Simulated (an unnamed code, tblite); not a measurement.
HfSeS: GFN1-xTB, run from Python

These are simulated results from tblite 0.8.0, not measurements. The cell was built from a prototype and was relaxed with r2SCAN in plane waves (unnamed code). It may be hypothetical. It is a single sheet, repeated along a and b, with vacuum along c. All runs are without spin polarisation.

In-plane lattice: a = 3.710 Å, b = 3.710 Å, γ = 120.0°; thickness between the outer nuclei 2.98 Å. Hf has 3 S at 2.55 Å and 3 Se at 2.67 Å; S has 3 Hf at 2.55 Å; Se has 3 Hf at 2.67 Å.

tblite solves periodic systems at the zone centre alone, so the script builds a cluster of 3×3×1 conventional cells (27 atoms), which folds in a coarse mesh of k points.

Input script:

```python
import json
from ase import Atoms
from ase.build import make_supercell
from ase.units import Bohr, GPa, Hartree
from tblite.interface import Calculator

atoms = Atoms(['Hf', 'S', 'Se'],
              cell=[[3.71028046, 0.0, 0.0], [-1.85514023, 3.21319713, 0.0], [0.0, 0.0, 30.61882559]],
              scaled_positions=[[0.0, 0.0, 0.296360953], [0.333333333, 0.666666667, 0.341397839], [0.666666667, 0.333333333, 0.244051646]],
              pbc=True)
cluster = make_supercell(atoms, [[3, 0, 0], [0, 3, 0], [0, 0, 1]])
calc = Calculator('GFN1-xTB', cluster.numbers, cluster.positions / Bohr, lattice=cluster.cell[:] / Bohr, periodic=cluster.pbc)
calc.set('temperature', 0.02 / Hartree)
calc.set('max-iter', 150)
res = calc.singlepoint()
levels = res.get('orbital-energies') * Hartree
nv = round(res.get('orbital-occupations').sum() / 2)
cells = len(cluster) // len(atoms)
out = {'energy_per_cell': res.get('energy') * Hartree / cells, 'homo': levels[nv - 1], 'lumo': levels[nv],
       'stress': (-res.get('virial') * Hartree / cluster.get_volume() / GPa).tolist(), 'charges': res.get('charges')[:len(atoms)].tolist(), 'electrons': 2 * nv / cells}
json.dump(out, open('results.json', 'w'))
for key, value in out.items():
    print(key, value)
```

Command: `python run.py`.

The log:

```
------------------------------------------------------------
  cycle        total energy    energy error   density error
------------------------------------------------------------
      1     -68.59332098518  -6.8641662E+01   1.1388663E+00
      2     -67.36546527910   1.2278557E+00   9.5173375E-01
      3     -72.24474827744  -4.8792830E+00   6.3525746E-01
      4     -74.72048455121  -2.4757363E+00   2.4481952E-01
      5     -74.80661018063  -8.6125629E-02   9.2841106E-02
      6     -74.77065146350   3.5958717E-02   1.3177662E-01
      7     -74.91710237209  -1.4645091E-01   5.5984774E-02
      8     -74.93447368260  -1.7371311E-02   2.2353260E-02
      9     -74.93722518625  -2.7515037E-03   4.3620416E-03
     10     -74.93737368732  -1.4850107E-04   1.9673916E-03
     11     -74.93741345166  -3.9764338E-05   1.2114072E-03
     12     -74.93743718719  -2.3735537E-05   1.2780312E-04
     13     -74.93743738020  -1.9300640E-07   8.3707325E-06
------------------------------------------------------------

energy_per_cell -226.57239291438822
homo -10.289062683510243
lumo -9.356127336395442
stress [[0.8780524983939572, -6.579283072133948e-06, 7.489833780258291e-08], [-6.5792830721238534e-06, 0.8780449124176483, -6.674623841670027e-09], [7.489833779208749e-08, -6.674623831722028e-09, -0.7324886074692016]]
charges [0.9502543433680335, -0.5322575458931555, -0.4180041764993223]
electrons 16.0
```

The cycle table is in hartree for the whole cluster, and the lines after it are in eV (the energy for one cell). The printed stress is in GPa and positive in compression, and the pressure is its mean diagonal, here averaged over the vacuum too.

GFN1-xTB gives a gap of 0.93 eV. On the same cell, plane-wave PBE (unnamed code, 12×12×1 k points and the special points) gives a gap of 0.90 eV and r2SCAN a gap of 1.23 eV; on shared hosts these took about 13 and 29 core-seconds on the 3-atom cell. Spin-orbit coupling, left out in all these runs, can cut or reorder the gap by tenths of an eV, up to about 1 eV with Pb or Bi. xTB was fitted to molecules, so gaps, charges and pressures of solids can be far off, and the gap also depends on the size of the cluster.

xTB was fitted mostly to molecules, and a small cluster samples few k points, so gaps, pressures and kinks along a curve can be far from a solid's.

No spin-orbit coupling is included; it can move band edges with weight on the heavy atoms by tenths of an eV.
